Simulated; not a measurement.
Relaxing tin (fcc)

Computed with an electronic-structure code, DFT, PBEsol, plane waves (420 eV) with PAW, scalar-relativistic. (PAW data from PBE, frozen cores regenerated.)

k-point mesh 11×11×11, Fermi-Dirac smearing 0.1 eV, no spin polarisation. Cell and atoms relax.

Starting structure:

```xyz
1
Lattice="0.0000 2.4111 2.4111 2.4111 0.0000 2.4111 2.4111 2.4111 0.0000" Properties=species:S:1:pos:R:3 pbc="T T T"
Sn    0.0000    0.0000    0.0000
```

Question: The pressure at the start is -2.7 GPa. By how much does the volume change?

Answer: From 28.03 to 26.55 Å³ per atom, -5.3 %. The final cell has a = 4.736 Å.

Question: How much energy does the relaxation gain?

Answer: 13.0 meV per atom.

Time and hardware: the PBEsol relaxation behind this took 2.1 s of wall time on 2 threads of Arm Neoverse V1. The host was shared, and the program was a development build.
